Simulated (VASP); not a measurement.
A run of VASP 6.6.1 is set up as follows.

INCAR

```
PREC = Accurate ; ENCUT = 520
EDIFF = 1E-7 ; ISMEAR = 0
SIGMA = 0.1 ; LREAL = F
LASPH = T ; NELM = 100
ALGO = Normal ; ISIF = 2
LWAVE = F ; LCHARG = T
LDIPOL = T ; IDIPOL = 3
DIPOL = 0.5 0.5 0.500 ; GGA = PE
IVDW = 12 ; LELF = T
LVHAR = T ; LVACPOTAV = T
NBANDS = 18
```

File KPOINTS:

```
regular mesh
0
Gamma
  6 6 1
```

The input POSCAR:

```
TaTeSe
1.0
    4.0520112000      0.0000000000      0.0000000000
   -2.0260056000      3.5091446356      0.0000000000
    0.0000000000      0.0000000000     32.0000000000
Ta Se Te
1 1 1
Direct
    0.0000000000      0.0000000000      0.5000000000
    0.3333333333      0.6666666667      0.5536993456
    0.6666666667      0.3333333333      0.4463006544
```

Potentials or basis: VASP PAW PBE potentials, release 64 (Ta_pv, Se, Te).

Command:

```console
$ cat potpaw_PBE.64/Ta_pv/POTCAR potpaw_PBE.64/Se/POTCAR potpaw_PBE.64/Te/POTCAR > POTCAR
$ mpirun -np 1 vasp_std > vasp.out
```

What does it give for the work function of the upper face?

5.11 eV.

Predict the work function of the lower face.

4.42 eV.

Predict the largest force.

2.338 eV/Å.

Forces in eV/Å, atoms in the order of the input:
```
Ta   0.000  0.000  1.566
Se   0.000  0.000 -2.338
Te   0.000  0.000  0.772
```

The run has no spin-orbit coupling, so splittings on Ta, Te are missing.

The PBE+D3(BJ) single point behind this (3 atoms in its input) needed 1.8 min on one MPI rank of Intel Xeon Platinum 8559C (Emerald Rapids). The host was shared with other jobs.
